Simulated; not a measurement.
Relaxed sheet of GdIBr:

```yaml
crystal:
  lattice:
    - [3.96006, 0.00000, 0.00000]
    - [-1.98003, 3.42951, 0.00000]
    - [0.00000, 0.00000, 32.00000]
  periodic: [true, true, false]
  atoms:
    - { symbol: Gd, position: [0.00000, 0.00000, 0.50263] }
    - { symbol: Br, position: [0.33333, 0.66667, 0.56039] }
    - { symbol: I, position: [0.66667, 0.33333, 0.43699] }
```

All numbers below come from an electronic-structure code, DFT PBE+U+D3(BJ), scalar-relativistic, plane waves, PAW. Plane waves to 420 eV, a k mesh through Γ of 12×12×1 on the computed 3-atom cell and Gaussian smearing (0.10 eV); U_eff Gd 6.00 eV on the f shells (Löwdin-orthogonalised atomic orbitals); collinear spin with starting moments 8.0 0.0 0.0 μB. The sheet is isolated along c (Coulomb cut-off).

Atoms relax at each strain; gaps are the least on the k mesh and, where one was run, the band path; stress is positive in compression; a small gap beside an unstrained semimetal counts as not resolved, since a crossing can lie between the k points. Unstrained, the gap is none (metal or semimetal) and the thickness 3.949 Å.

(1) How does it respond to strain along x (y held)?

The state reached may not be the lowest one. Spin-orbit coupling is left out, which matters for the bands of heavy elements. The sheet is a generated trial structure of the 1T type, which may not exist.

Results:

(1) 
```csv
strain (%),ΔE (meV/cell),σxx (N/m),σyy (N/m),gap,thickness (Å)
-2,5.6,0.71,0.22,none (metal or semimetal),3.986
+2,5.2,-0.57,-0.19,none (metal or semimetal),3.911
+5,28.4,-1.15,-0.42,none (metal or semimetal),3.849
```

The stresses at ±2 % give C11 = 32 N/m along the strain and C12 = 10 N/m across it. The energy's curvature, (ΔE₊ + ΔE₋)/(ε²·A) with A = 13.58 Å², gives 32 N/m for C11.

Wall-clock times with 3 atoms in the input, where recorded: PBE+U+D3(BJ) cell relaxation, 96 s; PBE+U+D3(BJ) relaxation (3 runs), 2.2 to 2.5 min each. They ran on 4 threads of Intel Xeon Platinum 8488C (Sapphire Rapids). Launch command: `dft run input.yaml --threads 4 --pin off --max-ram 10240MiB --backend cpu --events-out ev --progress --plain --runs-dir out`. This isn't a like-for-like benchmark. The hosts were shared with other jobs. The program was a development build.
